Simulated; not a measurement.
Method: DFT PBE, scalar-relativistic, plane waves, PAW. Settings: cutoff 420 eV, Γ-centred meshes spaced at most about 0.3 Å⁻¹, and about 0.25 Å⁻¹ or finer for metals (2π included), Gaussian smearing. No spin polarisation in the final relaxations.

Temperature and zero-point effects are left out.

Two relaxed structures of AlB5P6:

1. Space group P-4m2 (No. 115), tetragonal, a = 3.299 Å, c = 14.404 Å. Al is surrounded by 4 P at 2.30 Å; B on a site of symmetry 2mm is surrounded by 4 P at 2.00 Å; around B on a site of symmetry -4m2 lie 4 P at 2.00 Å; around B on a second site of symmetry 2mm lie 4 P at 1.99–2.00 Å; P on its first site is surrounded by 4 B at 2.00 Å; 2 more sites not described.

2. Space group P3m1 (No. 156), trigonal, a = 3.293 Å, c = 16.634 Å. Around Al lie 3 P at 2.24 Å and 1 P at 2.39 Å; B on its first site is surrounded by 4 P at 1.97–2.01 Å; B on its second site has 4 P at 1.97–2.01 Å; B on its third site is surrounded by 4 P at 1.97–2.00 Å; P on its first site is surrounded by 4 B at 1.97–2.01 Å; 7 more sites not described.

Question: Which is lower in energy, and by how much?

Answer: Cell 1 is lower, by 26 meV/atom. Cell 1 has Al and B ordered on zinc blende sites, space group P-4m2 (No. 115), 13.1 Å³/atom and a gap of 0.43 eV on its mesh; cell 2 has Al and B ordered on zinc blende sites, space group P3m1 (No. 156), 13.0 Å³/atom and no gap. Both come from invented guesses.

Kohn–Sham gaps at this level usually fall short of measured ones. Cells relaxed within their symmetry can be saddle points.

Timing: of two of the runs behind this (PBE cell relaxation; inputs of 12 atoms), the shorter took 3.1 min of wall time and the longer 3.5 min, on one thread of Arm Neoverse V2. Launch command: `dft run input.yaml --threads 1 --pin off --max-ram 2560MiB --backend cpu --events-out ev --progress --plain --runs-dir out`. The hosts were shared, and the program was a development build.
